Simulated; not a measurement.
Formation energy of Gd₂TeO₂ (La2O2Te-type structure)

Level of theory: DFT, PBE, scalar-relativistic, collinear spin; plane waves to 420 eV with PAW datasets, Γ-centred 10×10×5 mesh, 0.05 eV Gaussian smearing; PAW files: the program's generated set soft_2.

The start was a prototype's sites filled with these elements; the Crystallography Open Database holds the compound in this structure.

Symmetry: I4/mmm, No. 139, tetragonal system. Conventional cell: a = 3.978 Å, b = 3.978 Å, c = 12.675 Å, α = 90.00°, β = 90.00°, γ = 90.00°. Around Gd (site symmetry 4mm) lie 4 O at 2.28 Å. O (site symmetry -4m2) has 4 Gd at 2.28 Å as nearest neighbours. Te (site symmetry 4/mmm) is surrounded by 8 Gd at 3.48 Å and 8 O at 3.74 Å and 4 Te at 3.98 Å. (Shells end 15 % past the nearest neighbour.)

The elements were computed in their standard states (gases as isolated molecules) with the same datasets, cutoff and functional. The compound's run is antiferromagnetic, with site spin moments Gd 6.77, -6.77 μB. Total energies depend on the potentials used, so only differences within one code and one set of settings carry meaning.

Energy of the relaxed cell (10 atoms, smearing extrapolated to zero): -53577.903 eV. Elements, in eV/atom: Gd -9332.227, O -564.968, Te -6979.958.

What is the formation energy?

[-53577.903 − (4 × -9332.227 + 4 × -564.968 + 2 × -6979.958)] / 10 = -2.92 eV/atom, or -282 kJ per mole of atoms.

The value is for 0 K, without zero-point energy and without any correction for the binding of gas molecules. Uncorrected semilocal values for oxides, chalcogenides and halides often miss by tenths of an eV an atom. A negative value shows stability against the elements alone, not against other compounds or structures.

No spin–orbit coupling, a notable omission for heavy elements. The run wasn't fully tested for a lower electronic state. Site moments are of spin, integrated over atomic spheres.

The run behind this (10 atoms in its input, 2 SCF iterations) needed 9 min on 4 threads of AMD EPYC 7R43 (Zen 3), with a peak memory of 5.5 GiB. The command was `dft run input.yaml --threads 4 --pin off --max-ram 8192MiB --backend cpu --events-out ev --progress --plain --runs-dir out`. The host was shared, and the program was a development build.
